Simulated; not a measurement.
The elements of this relaxed trial crystal are hidden behind letters.

```
lattice vectors (Å)
  -2.0203    3.0263    3.9903
   2.0203   -3.0263    3.9903
   2.0203    3.0263   -3.9903
fractional positions
X 0.0000 0.0000 0.0000
Z 0.7057 0.2057 0.5000
Z 0.2943 0.7943 0.5000
Q 0.2910 0.5000 0.7910
Q 0.7090 0.5000 0.2090
```

Level of theory: DFT PBE, scalar-relativistic, plane waves, PAW. Plane waves to 420 eV, a 10×10×10 mesh through Γ for the 5-atom cell and 0.10 eV Gaussian smearing; no spin polarisation.

| Item | Value |
| --- | --- |
| Space group | Immm (No. 71) |
| Conventional cell | a = 4.041 Å, b = 6.053 Å, c = 7.981 Å |
| Volume per atom | 19.52 Å³ |
| Density | 10.10 g/cm³ |
| Energy over the elements | −0.51 eV/atom |
| Gap on the 10×10×10 mesh of the 5-atom cell | 0 eV (a metal) |

Energies are uncorrected and count from the elements' standard states at the same level.

Task: X is a d-block element of period 5, Z is a d-block element of period 6 and Q is a p-block element of period 4. Which elements are they?

Result: X = Zr, Z = Hf, Q = Ge, so the formula is Hf2ZrGe2. Density times volume gives a mean mass of 10.10 × 19.52/1.6605 = 118.7 u per atom, and this set has 118.7 u. Around Zr lie 4 Ge at 2.68 Å, 4 Hf at 3.10 Å and 4 Hf at 3.44 Å; around Hf lie 6 Ge at 2.89–2.94 Å, 2 Zr at 3.10 Å, 1 Hf at 3.28 Å, 2 Zr at 3.44 Å and 4 Hf at 3.71 Å; Ge has 1 Ge at 2.53 Å, 2 Zr at 2.68 Å and 6 Hf at 2.89–2.94 Å. Other sets within the hints have nearly the same mass, so mass alone doesn't settle it; this one was computed.

These runs have no spin–orbit coupling, which can matter for Hf. A structure relaxed within its symmetry needn't be a true minimum. Another cell of the same search, in Cmmm, lies 235 meV/atom lower, so this cell isn't the stable form at this level.

Wall-clock times, where recorded: PBE single point (5 atoms), 17 s; PBE cell relaxation (3 runs, 5 to 10 atoms), 19 s to 1.9 min each. They ran on one thread of AMD EPYC 9R45 (Zen 5). Launch command: `dft run input.yaml --threads 1 --pin off --max-ram 2560MiB --backend cpu --events-out ev --progress --plain --runs-dir out`. This isn't a like-for-like benchmark. The hosts were shared, so the times are rough. The program was a development build.
